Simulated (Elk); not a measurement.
Pd (fcc type) with the speed of light scaled

```xyz
1
Lattice="0.0000 1.9211 1.9211 1.9211 0.0000 1.9211 1.9211 1.9211 0.0000" Properties=species:S:1:pos:R:3 pbc="T T T"
Pd    0.0000    0.0000    0.0000
```

The cell is held at a set volume and isn't relaxed, so it needn't be at zero pressure.

All numbers are LDA results (with spin–orbit coupling) from Elk 11.2.3 (with local patches), with a Γ-centred 17×17×17 k mesh, Fermi–Dirac smearing of 0.082 eV, R·Kmax = 7.5, lmax = 8, sphere radii Pd 2.37 bohr, no spin polarisation. Methods: all-electron APW+lo with Dirac cores.

Elk's basis wasn't converged run by run.

The speed of light is multiplied by the factor in the first column at a fixed cell: 100 is the non-relativistic limit, and factors under 1 make relativity stronger than in nature. Core levels are depths below the Fermi level (valence top where gapped); d and s states are counted within 12 eV under the Fermi level. The bcc partner has the same volume and radius and a 18×18×18 mesh; energies are extrapolated to zero smearing.

| c/c0 | N(EF), interpolated DOS (states/eV/atom) | Pd 3s (eV) | Pd 3p splitting (eV) | centre of filled d (eV) | filled s in the sphere (e) | E(fcc) − E(bcc) (meV/atom) | sphere electrons − Z, Pd |
| --- | --- | --- | --- | --- | --- | --- | --- |
| 0.9 | 1.96 | 642.4 | 34.91 | -2.58 | 0.35 | -64.7 | -1.487 |
| 1 | 1.97 | 633.6 | 27.75 | -2.56 | 0.33 | ? | -1.475 |
| 100 | 1.89 | 599.0 | 0.00 | -2.49 | 0.29 | -39.0 | -1.421 |

Problem. What belongs in the row "1", column "E(fcc) − E(bcc) (meV/atom)"?

Solution. -57.7.

Problem. One more run gave N(EF), interpolated DOS (states/eV/atom) = 1.95, Pd 3s (eV) = 648.2, Pd 3p splitting (eV) = 39.62, centre of filled d (eV) = -2.60, filled s in the sphere (e) = 0.35, E(fcc) − E(bcc) (meV/atom) = -69.1, sphere electrons − Z, Pd = -1.495. By which factor was the speed of light scaled?

Solution. 0.85. The s level of the table deepens steadily as c falls, which places it among the rows.

Problem. How does the Pd 3p splitting scale with c?

Solution. From c/c0 = 0.9 to 1 it falls from 34.91 to 27.75 eV, a power of c^-2.18. First-order theory gives c^−2; the excess comes from higher orders in (Z/c)², which pull the p1/2 state in.

Time and hardware: 8 timed runs behind this took 2.2 to 2.7 min of wall time each (median 2.4 min), on one thread of Arm Neoverse N1. Launch command: `OMP_NUM_THREADS=1 elk`. The hosts were shared with other jobs.
